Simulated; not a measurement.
## Screening candidate structures of Be2RuS4

The calculation used an electronic-structure code, DFT PBE, scalar-relativistic, plane waves, PAW. Each cell gets a short relaxation within its symmetry: 420 eV, a coarse mesh through Γ, smearing of 0.15 eV, at most 16 steps to 0.08 eV/Å and 0.8 GPa. Magnetic atoms start with parallel moments. Energies are free energies per atom, good to about 0.1 eV/atom between metallic cells, end volumes are rough, and groups of ends are read at 0.1 Å.

The candidates are structure types from databases with the species swapped and random cells on Wyckoff sites, with guessed sizes. Not shown: 5 further candidates, unfinished, in doubt or set aside.

| # | made from | sites | V start (Å³/atom) |
| --- | --- | --- | --- |
| 1 | random sites (P4/mmm) | Be 1c, 1d; Ru 1a; S 4i | 17.7 |
| 2 | random sites (Immm) | Be 2b, 2a; Ru 2d; S 8l | 19.8 |
| 3 | random sites (I4/mmm) | Be 4d; Ru 2a; S 8j | 18.6 |
| 4 | CeRe4Si2 cell (Cmmm) | Be 4j; Ru 2a; S 4j, 4i | 16.1 |
| 5 | random sites (P6mm) | Be 2b; Ru 1a; S 3c, 1a | 21.0 |
| 6 | random sites (P4/mmm) | Be 1c, 1b; Ru 1d; S 4o | 20.2 |
| 7 | random sites (P6/mmm) | Be 2c; Ru 1a; S 3g, 1b | 18.2 |
| 8 | random sites (R-3m) | Be 6c; Ru 3b; S 9d, 3a | 17.4 |
| 9 | random sites (Cmmm) | Be 2a, 2c; Ru 2b; S 8p | 17.1 |
| 10 | random sites (P4/m) | Be 2f; Ru 1c; S 4k | 21.3 |
| 11 | random sites (F-43m) | Be 4a, 4b; Ru 4c; S 16e | 18.9 |
| 12 | Ca2SnS4 cell (Cmmm) | Be 4f; Ru 2a; S 4i, 4h | 18.2 |
| 13 | random sites (I4mm) | Be 4b; Ru 2a; S 8d | 18.0 |
| 14 | random sites (P6mm) | Be 2b; Ru 1a; S 2b, 2b | 17.9 |
| 15 | Na4HgP2 cell (R-3m) | Be 6c; Ru 3a; S 6c, 6c | 21.3 |
| 16 | random sites (R-3m) | Be 6c; Ru 3b; S 9e, 3a | 17.8 |

Problem. What does the screen give?

Solution. The lowest end, though stopped early, has space group R-3m (No. 166) and 15.8 Å³/atom; only candidate 15 reaches it. The lowest start before relaxing, candidate 12, ends 0.24 eV/atom higher, so unrelaxed energies would have misled.

```csv
#,E start (eV/atom),E end (eV/atom),end group,V end (Å³/atom),finished,same end as
15,1.50,0.00,R-3m,15.8,stopped early,-
12,0.36,0.24,Cmmm,15.0,yes,-
16,1.37,0.40,R-3m,16.0,yes,-
13,0.92,0.42,I4/mmm,24.1,yes,-
4,1.62,0.43,Cmmm,16.6,stopped early,-
10,0.89,0.45,P4/m,17.5,yes,-
2,3.76,0.69,Immm,24.3,yes,-
1,1.26,0.71,P4/mmm,14.3,yes,-
9,5.86,0.72,Cmmm,21.0,stopped early,-
5,1.96,0.76,P6mm,22.3,stopped early,-
14,6.37,0.96,P6mm,16.0,stopped early,-
3,1.42,1.10,I4/mmm,17.6,yes,-
8,2.08,1.41,R-3m,14.5,yes,-
7,1.52,1.47,P6/mmm,16.1,yes,-
6,8.85,1.56,P4/mmm,28.1,yes,-
11,1.89,1.89,F-43m,19.1,yes,-
```

Energies count from the lowest end; groups are read at 0.1 Å. Cells stopped early, at the step cap or the time limit, are upper bounds. Ends are matched loosely, so a merged end can be a slightly distorted copy, and ends listed apart can be strained forms of one structure.

Other magnetic orders may lie lower. The runs shown took about 8.0 CPU minutes on AMD EPYC 9R45 96-Core Processor (Zen 5), a shared host. Some candidate types were left out of the draw beforehand, so a known form may be missing.
